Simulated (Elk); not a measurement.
**Core levels through a slab: Ru (10-10), 6 layers**

The slab, cut from the hcp crystal, was relaxed on PAW files and then solved with all electrons:

```
CELL_PARAMETERS angstrom
2.72116 0.00000 0.00000
0.00000 4.29600 0.00000
0.00000 0.00000 18.49870
ATOMIC_POSITIONS crystal
Ru 0.75000 0.75000 0.35851
Ru 0.25000 0.25000 0.39344
Ru 0.25000 0.75000 0.48004
Ru 0.75000 0.25000 0.51996
Ru 0.75000 0.75000 0.60656
Ru 0.25000 0.25000 0.64149
```

Computed with Elk 11.2.3 (with local patches); functional PBE, scalar-relativistic. Settings: a Γ-centred 11×7×1 k mesh, Fermi–Dirac smearing of 0.1 eV, R·Kmax = 7, lmax = 8, sphere radii Ru 2.37 bohr, no spin polarisation. Methods: all-electron APW+lo with Dirac cores.

Elk's basis wasn't converged run by run.

Kohn–Sham Ru 3d5/2 levels count as depth below the Fermi level.

```tsv
atom	height (Å)	level (eV)	sphere charge (e)
Ru1	0.00	267.76	42.213
Ru2	0.65	268.01	42.241
Ru3	2.25	268.31	42.310
```

(1) What work function follows from the Coulomb potential in the vacuum?

Results:

(1) 4.93 eV.

Of two timed runs behind this (inputs of 4 to 6 atoms), the shorter needed 47 s of wall time and the longer 1.8 min, on 2 threads of Arm Neoverse V1. Launch command: `OMP_NUM_THREADS=2 elk`. The hosts were shared with other jobs, which can slow a run.
